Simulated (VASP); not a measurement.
The system is CuTe.

```
Cu Te
1.0
     3.58464    0.00000    0.00000
     0.00000    3.58464    0.00000
     0.00000    0.00000    3.58464
Cu Te
1 1
Cartesian
  0.0000 0.0000 0.0000
  1.7923 1.7923 1.7923
```

The cell was built by a generator and needn't be a form met in nature.

* Program: VASP 6.6.1
* Task: relaxation of cell and atoms
* Functional: PBE
* Potentials or basis: VASP PAW PBE potentials, release 64 (Cu, Te)
* Cutoff: 600 eV
* k mesh: 8 × 8 × 8
* Occupations: gaussian, width 0.05 eV
* Spin: no spin polarisation

At the start: pressure -6.5 GPa; volume 23.03 Å³/atom.

Task: How do energy, volume and symmetry change on relaxing?

Result: Over 3 steps the energy falls by 60.6 meV/atom and the volume is 20.33 Å³/atom (-11.7 %); space group Pm-3m (No. 221, to 0.05 Å).

Step by step:
| step | energy change (eV) | largest force (eV/Å) | pressure (GPa) | volume (Å³) |
| --- | --- | --- | --- | --- |
| 1 | 0.0000 | 0.0000 | -6.49 | 46.06 |
| 2 | -0.1198 | 0.0000 | 0.95 | 40.12 |
| 3 | -0.1213 | 0.0000 | -0.01 | 40.66 |

Final structure:
```yaml
crystal:
  lattice:
    - [3.43861, 0.00000, 0.00000]
    - [0.00000, 3.43861, 0.00000]
    - [0.00000, 0.00000, 3.43861]
  atoms:
    - { symbol: Cu, position: [0.00000, 0.00000, 0.00000] }
    - { symbol: Te, position: [0.50000, 0.50000, 0.50000] }
```

The PBE cell relaxation behind this (2 atoms in its input) needed 54 s on one MPI rank of AMD EPYC 7R43 (Zen 3). The command was `mpirun -np 1 vasp_std > vasp.out`. The host was shared, so the time is rough.
